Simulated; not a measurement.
input.yaml

```yaml
crystal:
  lattice:
    - [0.0, 1.9858429963, 1.9858429963]
    - [1.9858429963, 0.0, 1.9858429963]
    - [1.9858429963, 1.9858429963, 0.0]
  atoms:
    - { symbol: W, position: [0.0, 0.0, 0.0] }
hamiltonian:
  xc: blyp
  pseudopotentials:
    kind: paw
    paw:
      W: "pseudopotentials/W.paw"
basis:
  ecutwfc: 420
  fft_grid_basis: typed
kpoints:
  mp_grid: { grid: [15, 15, 15], shift: [0, 0, 0] }
magnetization:
  spin_polarized: false
scf:
  occupations: { method: fermi_dirac, width: 0.1 }
  lower_state_search: "off"
output:
  stress: true
```

and its output:

```
Engine: dft, aarch64-unknown-linux-gnu
Pseudopotentials: kind: paw
Pseudopotential: W, paw, valence charge 14, recommended cutoff 420 eV (normal) 
Functional definition: BLYP
  parameter beta = 0.0042
  parameter a = 0.04918
  parameter b = 0.132
  parameter c = 0.2533
  parameter d = 0.349
  exchange = b88_x(beta = beta)
  correlation = lyp_c(a = a, b = b, c = c, d = d)
Crystal: 1 atoms, lattice volume = 15.663 Å³
Basis set: ecut = 420 eV, 331 PW (Γ), exchange–correlation on 40×40×40 points (8 copies of the dense FFT grid, shifted against one another)
Bands: 11, of which v1, the nominal top of the filled ones, is band 7 counted from 1 (6 counted from 0)
Symmetry: 48 space group operations
Space group: Fm-3m (ITA 225), of the structure as read, at distance tolerance 2.5e-5 Å
k-points: 120 of 3375
Non-local potential: W, projectors of the file, l = 0: 3, l = 1: 2, l = 2: 2, l = 3: 1
PAW form: soft (Blöchl's): semilocal exchange-correlation on the pseudo side does not see the compensation charge
PAW frozen core: W, regenerated for the run's functional, and the local potential with it (the file was generated under x = pbe(κ = 0.804, μ = 0.2195149727645171), c = pbe(β = 0.06672455060314922))
PAW one-centre angular grid: W, 590 points (default); XC on 64 Gauss nodes
Initial density: superposition of atomic densities (neutral atoms: chi_scale 0, normalization atom), corrected by the library's trained network
Initial wavefunctions: pseudopotential atomic-orbital guess
Functional: x = b88, c = lyp
SCF iter   1: F=—  HF=-10408.409368 eV  |F-HF|=—  |Δ(HF+E_count)|=         —  Δρ=1.37e-2  dr2=2.96e-2  ethr=1.77e-3  ⟨swp⟩=5.0  Hψ=7100  notcnv=0
SCF iter   2: F=—  HF=-10408.399343 eV  |F-HF|=—  |Δ(HF+E_count)|=   1.00e-2  Δρ=4.55e-3  dr2=1.86e-3  ethr=2.11e-4  ⟨swp⟩=2.3  Hψ=2797  notcnv=0
SCF iter   3: F=—  HF=-10408.399267 eV  |F-HF|=—  |Δ(HF+E_count)|=   7.56e-5  Δρ=1.36e-3  dr2=1.09e-4  ethr=1.33e-5  ⟨swp⟩=2.1  Hψ=1574  notcnv=0
SCF iter   4: F=—  HF=-10408.399299 eV  |F-HF|=—  |Δ(HF+E_count)|=   3.16e-5  Δρ=9.38e-5  dr2=4.69e-7  ethr=7.77e-7  ⟨swp⟩=2.1  Hψ=2061  notcnv=0
SCF iter   5: F=—  HF=-10408.399300 eV  |F-HF|=—  |Δ(HF+E_count)|=   6.34e-7  Δρ=1.62e-5  dr2=3.03e-8  ethr=3.35e-9  ⟨swp⟩=2.0  Hψ=2135  notcnv=0
SCF iter   6: F=-10408.399300 eV  HF=-10408.399300 eV  |F-HF|=1.40e-10  |Δ(HF+E_count)|=   1.31e-8  Δρ=1.74e-6  dr2=3.02e-10  ethr=2.17e-10  ⟨swp⟩=2.0  Hψ=4581  notcnv=0
SCF 1 converged in 6 iterations: F = -10408.399300 eV  dr2 = 3.02e-10
SCF converged after 6 iterations
Free energy (F): -10408.399300 eV
Harris-Foulkes:  -10408.399300 eV  (|F-HF|=1.40e-10)
Internal energy: -10408.365271 eV  (E = F + TS)
E sigma→0 (E₀):  -10408.382285 eV
Entropy (-TS):   -0.034028 eV (-34.028 meV/atom)
Fermi energy:    22.981973 eV
--- Per-component energies (eV) ---
  E_band       = -68.340675
  E_kinetic    = 452.563058
  E_local      = -595.111574  (includes V_loc(G=0)·N_el)
  E_nonlocal   = 1.403764
  E_hartree    = 216.058646
  E_xc         = -263.477333
  E_vxc        = -234.425215  (∫ρ·V_xc dr)
  E_paw        = -8590.961165  (= ΣΔE_a)
  E_vpaw       = -124.888405  (= ΣTr[D̂ρ^β])
  E_aug_tail   = -0.000061  (compensation charges beyond the density's cutoff)
  E_ewald      = -1629.030613
  E_core_change = 0.190007  (= ΣΔE_core)
  E_smearing   = -0.034028  (= −TS)
  E_closure    = 0.000000  (closes the sum)
  Σ components = -10408.399300   (vs F -10408.399300, Δ=0.00e0)
--- Stress (GPa, compression-positive) ---
       25.031408       0.000000       0.000000
        0.000000      25.031408      -0.000000
        0.000000       0.000000      25.031408
  P = ⅓ Tr σ = 25.0314 GPa (250.314 kbar)
```

Time and hardware: the BLYP equation of state behind this took 0.88 s of wall time on 2 threads of Arm Neoverse V1. The host was shared with other jobs. The program was a development build.
